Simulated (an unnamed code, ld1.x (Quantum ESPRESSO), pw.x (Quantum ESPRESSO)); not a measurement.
## pw.x on bcc C: one setting changed

Potential: norm-conserving Troullier–Martins (Kleinman–Bylander form), ld1.x (Quantum ESPRESSO) 7.5, LDA (PW92); core [He], reference 2s2 2p2; waves: 2s (bound): rc 1.30 bohr; 2p (bound): rc 1.75 bohr; 3d channel at 0.05 Ry: rc 1.30 bohr; local part: the d channel; core correction: none.

The reference run (k-mesh 18³, cutoffs 100/400 Ry, Fermi–Dirac 0.01 Ry, mixing_beta 0.4, conv_thr 1e-9, no spin) gives 4.47 GPa at 6.194 Å³/atom, where all-electron LAPW gives 4.60 GPa. This run, with its own iteration cap, changes input_dft to pbee, a wrong or extreme entry chosen on purpose.

```
&control
  calculation='scf', prefix='x', pseudo_dir='./', outdir='./tmp', tstress=.true., disk_io='none'
/
&system
  ibrav=0, nat=1, ntyp=1, ecutwfc=100, ecutrho=400, nbnd=9,
  occupations='smearing', smearing='fd', degauss=0.01, input_dft='pbee'
/
&electrons
  conv_thr=1e-09, mixing_beta=0.4, electron_maxstep=70
/
ATOMIC_SPECIES
C 1.0 C.UPF
CELL_PARAMETERS angstrom
  -1.15692109 1.15692109 1.15692109
  1.15692109 -1.15692109 1.15692109
  1.15692109 1.15692109 -1.15692109
ATOMIC_POSITIONS crystal
C 0.0000 0.0000 0.0000
K_POINTS automatic
18 18 18 0 0 0
```

```bash
pw.x < C.scf.in > C.scf.out
```

**Question.** How does the run end?

**Answer.** It converges in 6 iterations; the free energy moves by +44.26 eV/atom and the pressure by +274.53 GPa. The name is a misspelling that pw.x reads only in part, so most of exchange and correlation is missing and the result is not meaningful.

```
Exchange-correlation= PBEE
     Message from routine setup:
     using ibrav=0 with symmetry is DISCOURAGED, use correct ibrav instead
     lattice parameter (alat)  =       3.7867  a.u.
     unit-cell volume          =      41.7992 (a.u.)^3
     number of electrons       =         4.00
     number of Kohn-Sham states=            9
     kinetic-energy cutoff     =     100.0000  Ry
     charge density cutoff     =     400.0000  Ry
     scf convergence threshold =      1.0E-09
     Exchange-correlation= PBEE
     number of k points=   195  Fermi-Dirac smearing, width (Ry)=  0.0100
     iteration #  1     ecut=   100.00 Ry     beta= 0.40
     total energy              =      -7.84698391 Ry
     estimated scf accuracy    <       0.01034418 Ry
     iteration #  2     ecut=   100.00 Ry     beta= 0.40
     total energy              =      -7.84577809 Ry
     estimated scf accuracy    <       0.00214568 Ry
     iteration #  3     ecut=   100.00 Ry     beta= 0.40
     total energy              =      -7.84615018 Ry
     estimated scf accuracy    <       0.00000979 Ry
     iteration #  4     ecut=   100.00 Ry     beta= 0.40
     total energy              =      -7.84615174 Ry
     estimated scf accuracy    <       0.00000008 Ry
     iteration #  5     ecut=   100.00 Ry     beta= 0.40
     total energy              =      -7.84615176 Ry
     estimated scf accuracy    <          6.3E-09 Ry
     iteration #  6     ecut=   100.00 Ry     beta= 0.40
     the Fermi energy is    27.2851 ev
!    total energy              =      -7.84615176 Ry
     estimated scf accuracy    <          1.9E-10 Ry
     smearing contrib. (-TS)   =      -0.00152026 Ry
     The total energy is F=E-TS. E is the sum of the following terms:
     one-electron contribution =       5.25868536 Ry
     hartree contribution      =       0.22175329 Ry
     xc contribution           =      -0.00834926 Ry
     ewald contribution        =     -13.31672090 Ry
     convergence has been achieved in   6 iterations
          total   stress  (Ry/bohr**3)                   (kbar)     P=     2790.05
     Message from routine punch:
     Nothing written, as per user request (disk_io='none')
```

The run took about 11 s on one core of a shared host (Neoverse-V1, 32 threads, 247 GiB, load 16).
